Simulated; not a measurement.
Runs of the program on CuO. It takes space group P6_3mc (No. 186, hexagonal). The conventional cell has a = 3.288 Å, b = 3.288 Å, c = 5.385 Å, α = 90.00°, β = 90.00°, γ = 120.00°. Cu (site symmetry 3m) is surrounded by 4 O at 2.01 to 2.02 Å. Around O (site symmetry 3m) lie 4 Cu at 2.01 to 2.02 Å. Measurements of this composition are mostly on another form, of space group No. 15.

| task | level | U | cell | k mesh | cutoff (eV) | points for each segment of the path | hubbard projectors | double counting | mesh quality | gap on the mesh (eV) | pressure (GPa) | relaxed volume (Å³/atom) | largest force (eV/Å) |
| --- | --- | --- | --- | --- | --- | --- | --- | --- | --- | --- | --- | --- | --- |
| relaxation of cell and atoms | LDA | - | relaxed | 9 × 9 × 5 | 420 | - | - | - | not flagged | none | 0.0 | 10.53 | - |
| phonons | LDA | - | as given | 8 × 8 × 4 | 420 | - | - | - | not flagged | none | - | - | - |
| relaxation of cell and atoms | BLYP+D3(BJ) | - | relaxed | 9 × 9 × 5 | 420 | - | - | - | not flagged | none | 0.0 | 11.34 | - |
| single point | PBE | - | as given | 9 × 9 × 5 | 300 | - | - | - | not flagged | none | (c) | - | 0.05 |
| band structure | RPBE | - | as given | 9 × 9 × 5 | 420 | 14 | - | - | not flagged | none | -4.7 | - | 0.08 |
| single point | PBE | - | as given | 3 × 3 × 2 | 420 | - | - | - | coarse | none | -9.3 | - | 0.08 |
| band structure | PBE+U | Cu d U = 5.3 eV | as given | 9 × 9 × 5 | 420 | 14 | ortho-atomic (the default) | fll (the default) | not flagged | none | (b) | - | 0.07 |
| band structure | PBEsol | - | as given | 9 × 9 × 5 | 420 | 14 | - | - | not flagged | none | (a) | - | 0.07 |

Alike in all rows: potentials or basis built-in PAW; no spin polarisation; smearing fermi-dirac 0.05 eV.

Fill in the values left out.

(a) -15.1; (b) -6.2; (c) -9.0.

Caveats: some runs use coarse meshes; the run has no spin polarisation; semilocal functionals often make such compounds metallic where correlation or magnetic order opens a gap, which also shifts bond lengths (some runs); the PAW data sets come from PBE, with cores solved anew for the run's functional, which leaves a small shift of forces and pressure (some runs); the plane-wave basis is chosen anew once the cell has moved, so the energies of steps on either side of that aren't comparable (some runs); the volume moved by over 15 % (some runs); pairwise dispersion overbinds metals, which lowers pressure and volume (some runs); the pressure holds a Pulay correction of +34.8 GPa for the finite cutoff (some runs).

A gap of «none» marks a metal or a gap under the smearing width.

Wall times: PBE single point (2 runs, 4 atoms), 0.53 to 1.5 s each; RPBE band structure (4 atoms), 6.6 s; PBE+U band structure (4 atoms), 8 s; PBEsol band structure (4 atoms), 9.1 s; LDA cell relaxation (4 atoms), 23 s; BLYP+D3(BJ) cell relaxation (4 atoms), 31 s; LDA phonon run, 33 s. They ran on 2 threads of Arm Neoverse V1 or Arm Neoverse V2. Launch command: `dft run input.yaml --threads 2 --pin off --max-ram 5632MiB --backend cpu --events-out ev --progress --plain --runs-dir out`. This isn't a like-for-like benchmark. The hosts were shared, so the times are rough. The program was a development build.
